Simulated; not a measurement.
Cu Kα1 powder pattern (kinematic, no thermal factors).
2θ (°) (relative intensity): 23.08 (1), 25.48 (100), 29.05 (44), 36.34 (63), 39.02 (91), 47.18 (47), 52.33 (21), 59.08 (21), 60.22 (7), 60.97 (22), 66.45 (15), 67.17 (36), 72.41 (15), 77.16 (7), 82.82 (4), 83.81 (11), 84.47 (9), 88.41 (10), 89.39 (15)

The pattern is computed from a structure relaxed with the program, DFT PBE, scalar-relativistic, plane waves, PAW, and for the lanthanide a 4f-in-core norm-conserving potential. No spin polarisation. Its elements are C, Sm.

Problem. Give the structure.

Solution. Sm₂C₃.
Space group I4/mmm (No. 139). a = 4.941 Å, b = 4.941 Å, c = 6.142 Å, α = 90.00°, β = 90.00°, γ = 90.00°
```json
{"atom": "Sm", "site": "4c", "symmetry": "mmm.", "x": "0.0000", "y": "0.5000", "z": "0.0000"}
{"atom": "C", "site": "4e", "symmetry": "4mm", "x": "0.0000", "y": "0.0000", "z": "0.7785"}
{"atom": "C", "site": "2a", "symmetry": "4/mmm", "x": "0.0000", "y": "0.0000", "z": "0.0000"}
```

A pattern alone doesn't exclude other cells with like lines; this is the one computed.

Another cell of Sm2C3 relaxed alike, in P4/mmm, lies 58 meV/atom lower, so this cell isn't the stable form at this level.

It was reached by relaxing an invented guess, and it needn't be the stable form of this composition.

The lanthanide is trivalent by construction, without f bands, f moments or other valences.

Wall time of the runs with 5 atoms in the input, where recorded: PBE single point, 2 min; PBE cell relaxation (2 runs), 4.7 to 9.4 min each. They ran on one thread of Intel Xeon at 2.5 GHz (Skylake/Cascade Lake). Launch command: `dft run input.yaml --threads 1 --pin off --max-ram 2560MiB --backend cpu --events-out ev --progress --plain --runs-dir out`. This isn't a like-for-like benchmark. The hosts were shared, and the program was a development build.
